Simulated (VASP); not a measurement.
# BAs: levels at Γ with a hybrid functional

BAs, F-43m (no. 216), 2 atoms in the cell. B3LYP; PAW potentials As, B (PBE set).

Exchange at q = 0: default.

## Input

INCAR.step1:
```
SYSTEM = BAs
ALGO     = Normal         ! electronic algorithm
EDIFF    = 1E-5           ! SCF threshold, eV
ENCUT    = 400            ! plane-wave cutoff, eV
GGA      = PE             ! functional
GGA_COMPAT= .FALSE.      
ISIF     = 2              ! what is computed and relaxed
ISMEAR   = 0              ! smearing method
KPAR     = 4            
LASPH    = .TRUE.         ! aspherical terms in the spheres
LCHARG   = .FALSE.        ! write CHGCAR
LREAL    = .FALSE.        ! projectors in reciprocal space
LWAVE    = .TRUE.         ! write WAVECAR
NBANDS   = 11             ! bands
NELM     = 150            ! most SCF steps
PREC     = Accurate       ! precision mode
SIGMA    = 0.02           ! smearing width, eV
```

INCAR.step2, as INCAR.step1 but for:
```
- EDIFF = 1E-5
- GGA = PE
- LWAVE = .TRUE.
+ AEXX = 0.2
+ AGGAC = 0.81
+ AGGAX = 0.72
+ ALDAC = 0.19
+ EDIFF = 1E-4
+ GGA = B3
+ HFRCUT = 0
+ ISTART = 1
+ LHFCALC = .TRUE.
+ LMAXFOCK = 2
+ LWAVE = .FALSE.
+ PRECFOCK = Low
```

KPOINTS:
```
Automatic mesh
0
Gamma
  8 8 8
  0 0 0
```

POSCAR:
```
BAs
1.0
    0.0000000000      2.3885000000      2.3885000000
    2.3885000000      0.0000000000      2.3885000000
    2.3885000000      2.3885000000      0.0000000000
As B
1 1
Direct
    0.7500000000      0.7500000000      0.7500000000
    0.0000000000      0.0000000000      0.0000000000
```

Commands (each step's output is kept before the next begins):
```
cat potpaw_PBE.64/As/POTCAR potpaw_PBE.64/B/POTCAR > POTCAR
cp INCAR.step1 INCAR
mpirun -np 4 vasp_std > vasp.out
cp INCAR.step2 INCAR
mpirun -np 4 vasp_std > vasp.out
```

## Result

- Direct gap at Γ (eV): 4.59
- Width of the valence levels at Γ (eV): 16.62
- Gap on the mesh (eV): 2.50

VASP 6.6.1 took 86 s on 4 cores (Intel Xeon Platinum 8259CL @ 2.50GHz (Skylake/Cascade Lake)), a shared host.
